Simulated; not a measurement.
# KAuF6: the cost of one run

Computed with an electronic-structure code (DFT PBE, scalar-relativistic, plane waves, PAW, unless a step's input says otherwise).

## 1. The starting structure

Symmetry: R-3m, No. 166, trigonal system. The conventional cell has a = 7.496 Å, b = 7.496 Å, c = 7.315 Å, α = 90.00°, β = 90.00°, γ = 120.00°. K (site symmetry -3m) is surrounded by 12 F at 2.81 to 2.90 Å. Around Au (site symmetry -3m) lie 6 F at 1.89 Å. Around F (site symmetry m) lie 1 Au at 1.89 Å.

Coordinates:

```xyz
8
Lattice="3.7480 2.1639 2.4383 -3.7480 2.1639 2.4383 0.0000 -4.3278 2.4383" Properties=species:S:1:pos:R:3 pbc="T T T"
K     0.0000    0.0000    3.6575
Au    0.0000    0.0000    0.0000
F     0.0000   -2.9025    3.6736
F     2.5136    1.4512    3.6736
F    -2.5136    1.4512    3.6736
F    -2.5136   -1.4512    3.6414
F     0.0000    2.9025    3.6414
F     2.5136   -1.4512    3.6414
```

The structure comes from the Crystallography Open Database.

## 2. Probe: one point at the start

input.yaml reads:

```yaml
crystal:
  lattice:
    - [3.7480007736, 2.1639092556, 2.43833]
    - [-3.7480007736, 2.1639092556, 2.43833]
    - [0.0, -4.3278185112, 2.43833]
  atoms:
    - { symbol: K, position: [0.5, 0.5, 0.5] }
    - { symbol: Au, position: [0.0, 0.0, 0.0] }
    - { symbol: F, position: [0.27865, 0.27865, 0.9493] }
    - { symbol: F, position: [0.9493, 0.27865, 0.27865] }
    - { symbol: F, position: [0.27865, 0.9493, 0.27865] }
    - { symbol: F, position: [0.0507, 0.72135, 0.72135] }
    - { symbol: F, position: [0.72135, 0.72135, 0.0507] }
    - { symbol: F, position: [0.72135, 0.0507, 0.72135] }
basis:
  ecutwfc: 420
kpoints:
  mp_grid: { grid: [6, 6, 6] }
hamiltonian:
  xc: pbe
scf:
  occupations: { method: gaussian, width: 0.1 }
output:
  forces: true
  stress: true
  eigenvalues: true
```

Command:

```console
$ dft run input.yaml --threads 4 --pin off --max-ram 5120MiB --backend cpu --events-out ev --progress --plain --runs-dir out
```

Q: Estimate wall time and peak memory on 4 threads of an Arm CPU, shared host.

About 2.6 s, with a peak of 0.49 GiB.
